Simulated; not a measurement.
**GaSI (P3m1) at 4 levels of theory**

One geometry, relaxed with PBE; plane waves with PAW potentials, scalar-relativistic unless the row names spin-orbit coupling. No spin polarisation but for the spin–orbit row. Gaps are the least over mesh and band path; pressure is positive in compression.

```yaml
crystal:
  lattice:
    - [3.75079, 0.00000, 0.00000]
    - [-1.87540, 3.24828, 0.00000]
    - [0.00000, 0.00000, 7.32851]
  atoms:
    - { symbol: Ga, position: [0.66667, 0.33333, 0.04059] }
    - { symbol: S, position: [0.00000, 0.00000, 0.18968] }
    - { symbol: I, position: [0.33333, 0.66667, 0.76973] }
```

```csv
level,cutoff (eV),k mesh,gap (eV),pressure (GPa)
PBE,420,12×12×6,0.58,0.0
r2SCAN,500,12×12×6,0.88,-1.3
PBE with spin-orbit coupling,420,12×12×6,0.22,0.1
PBEsol,420,12×12×6,0.53,-2.1
```

Spin-orbit coupling matters for the bands of heavy elements and enters only rows that name it. The cell holds layers, chains or molecules and no dispersion correction was added, so their binding is poorly described.

It was reached by relaxing an invented guess, and it needn't be the stable form of this composition.

Wall times with 3 atoms in the input, where recorded: PBE single point, 39 s; PBEsol single point, 40 s; r2SCAN single point, 59 s; PBE single point with spin-orbit coupling, 63 s; PBE cell relaxation, 67 s. They ran on one thread of AMD EPYC 9R45 (Zen 5). Each time covers all that its run computed. The hosts were shared, so the times are rough. The program was a development build.
